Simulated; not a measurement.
Band structure of ZnF$_{2}$

```
Zn F
1.0
     3.17745    0.00000    0.00000
    -1.58872    2.75175    0.00000
     0.00000    0.00000    5.10194
Zn F
1 2
Direct
  0.00000 0.00000 0.00000
  0.33333 0.66667 0.19165
  0.66667 0.33333 0.80835
```

Atoms are numbered in the order listed.

The cell was built from the CdI2 type and relaxed in the same program, and has space group P-3m1; it needn't be a known or the stable phase.

All numbers below come from an electronic-structure code, DFT, PBE, all-electron LAPW, scalar-relativistic.

The runs use a Γ-centred 14×14×8 k mesh, Fermi–Dirac smearing of 0.05 eV, basis error target 1 meV/atom, no spin polarisation.

Points in fractions of the reciprocal vectors of this cell: Γ (0, 0, 0), M (0.5, 0, 0), K (0.333, 0.333, 0), A (0, 0, 0.5), L (0.5, 0, 0.5), H (0.333, 0.333, 0.5). The path joins them by straight lines in the order Γ–M–K–Γ–A–L–H–A–L; legs that retrace an earlier one aren't tabulated. Energies are in eV from the top of the valence band.

Problem. Metal or insulator at this level of theory?

Solution. An insulator or semiconductor: gap 4.19 eV.

Problem. Tabulate bands 14 to 19, counted from the lowest band of the run, along the path.

Solution. 
```json
{"k (1/Å)": "0.00", "point": "Γ", "band 14": "-1.43", "band 15": "-0.94", "band 16": "-0.01", "band 17": "-0.01", "band 18": "4.19", "band 19": "9.19"}
{"k (1/Å)": "0.29", "point": "", "band 14": "-1.43", "band 15": "-0.88", "band 16": "-0.24", "band 17": "-0.04", "band 18": "4.75", "band 19": "9.67"}
{"k (1/Å)": "0.57", "point": "", "band 14": "-1.66", "band 15": "-1.01", "band 16": "-0.48", "band 17": "-0.07", "band 18": "6.08", "band 19": "10.78"}
{"k (1/Å)": "0.86", "point": "", "band 14": "-2.06", "band 15": "-1.41", "band 16": "-0.38", "band 17": "-0.04", "band 18": "7.55", "band 19": "10.85"}
{"k (1/Å)": "1.14", "point": "M", "band 14": "-2.31", "band 15": "-1.60", "band 16": "-0.32", "band 17": "-0.02", "band 18": "8.40", "band 19": "10.24"}
{"k (1/Å)": "1.31", "point": "", "band 14": "-2.06", "band 15": "-1.60", "band 16": "-0.32", "band 17": "-0.09", "band 18": "8.46", "band 19": "10.41"}
{"k (1/Å)": "1.47", "point": "", "band 14": "-1.89", "band 15": "-1.65", "band 16": "-0.34", "band 17": "-0.24", "band 18": "8.62", "band 19": "10.87"}
{"k (1/Å)": "1.64", "point": "", "band 14": "-1.83", "band 15": "-1.77", "band 16": "-0.35", "band 17": "-0.35", "band 18": "8.79", "band 19": "11.52"}
{"k (1/Å)": "1.80", "point": "K", "band 14": "-1.87", "band 15": "-1.87", "band 16": "-0.37", "band 17": "-0.37", "band 18": "8.87", "band 19": "12.24"}
{"k (1/Å)": "2.13", "point": "", "band 14": "-2.03", "band 15": "-1.44", "band 16": "-0.36", "band 17": "-0.33", "band 18": "8.23", "band 19": "11.42"}
{"k (1/Å)": "2.46", "point": "", "band 14": "-1.73", "band 15": "-1.04", "band 16": "-0.40", "band 17": "-0.25", "band 18": "6.57", "band 19": "11.28"}
{"k (1/Å)": "2.79", "point": "", "band 14": "-1.45", "band 15": "-0.87", "band 16": "-0.28", "band 17": "-0.08", "band 18": "4.93", "band 19": "9.81"}
{"k (1/Å)": "3.12", "point": "Γ", "band 14": "-1.43", "band 15": "-0.94", "band 16": "-0.01", "band 17": "-0.01", "band 18": "4.19", "band 19": "9.19"}
{"k (1/Å)": "3.27", "point": "", "band 14": "-1.43", "band 15": "-0.99", "band 16": "-0.01", "band 17": "-0.01", "band 18": "4.30", "band 19": "8.92"}
{"k (1/Å)": "3.43", "point": "", "band 14": "-1.44", "band 15": "-1.13", "band 16": "-0.01", "band 17": "-0.01", "band 18": "4.58", "band 19": "8.37"}
{"k (1/Å)": "3.58", "point": "", "band 14": "-1.44", "band 15": "-1.27", "band 16": "0.00", "band 17": "0.00", "band 18": "4.90", "band 19": "7.85"}
{"k (1/Å)": "3.73", "point": "A", "band 14": "-1.44", "band 15": "-1.34", "band 16": "0.00", "band 17": "0.00", "band 18": "5.06", "band 19": "7.63"}
{"k (1/Å)": "4.02", "point": "", "band 14": "-1.33", "band 15": "-1.20", "band 16": "-0.25", "band 17": "-0.04", "band 18": "5.53", "band 19": "8.02"}
{"k (1/Å)": "4.31", "point": "", "band 14": "-1.59", "band 15": "-1.05", "band 16": "-0.60", "band 17": "-0.08", "band 18": "6.63", "band 19": "8.95"}
{"k (1/Å)": "4.59", "point": "", "band 14": "-2.04", "band 15": "-1.28", "band 16": "-0.44", "band 17": "-0.07", "band 18": "7.81", "band 19": "9.98"}
{"k (1/Å)": "4.88", "point": "L", "band 14": "-2.31", "band 15": "-1.43", "band 16": "-0.34", "band 17": "-0.05", "band 18": "8.41", "band 19": "10.31"}
{"k (1/Å)": "5.04", "point": "", "band 14": "-2.07", "band 15": "-1.47", "band 16": "-0.33", "band 17": "-0.09", "band 18": "8.48", "band 19": "10.48"}
{"k (1/Å)": "5.21", "point": "", "band 14": "-1.92", "band 15": "-1.59", "band 16": "-0.30", "band 17": "-0.18", "band 18": "8.66", "band 19": "10.94"}
{"k (1/Å)": "5.37", "point": "", "band 14": "-1.88", "band 15": "-1.80", "band 16": "-0.28", "band 17": "-0.24", "band 18": "8.86", "band 19": "11.54"}
{"k (1/Å)": "5.54", "point": "H", "band 14": "-1.92", "band 15": "-1.92", "band 16": "-0.26", "band 17": "-0.26", "band 18": "8.95", "band 19": "11.84"}
{"k (1/Å)": "5.87", "point": "", "band 14": "-2.03", "band 15": "-1.49", "band 16": "-0.34", "band 17": "-0.24", "band 18": "8.41", "band 19": "10.90"}
{"k (1/Å)": "6.19", "point": "", "band 14": "-1.64", "band 15": "-1.10", "band 16": "-0.56", "band 17": "-0.17", "band 18": "7.04", "band 19": "9.35"}
{"k (1/Å)": "6.52", "point": "", "band 14": "-1.33", "band 15": "-1.17", "band 16": "-0.31", "band 17": "-0.06", "band 18": "5.67", "band 19": "8.14"}
{"k (1/Å)": "6.85", "point": "A", "band 14": "-1.44", "band 15": "-1.34", "band 16": "0.00", "band 17": "0.00", "band 18": "5.06", "band 19": "7.63"}
```

Kohn–Sham gaps of semilocal functionals usually fall short of measured ones.

The run behind this (3 atoms in its input) took 77 s of wall time on one thread (processor not recorded). The program was a development build.
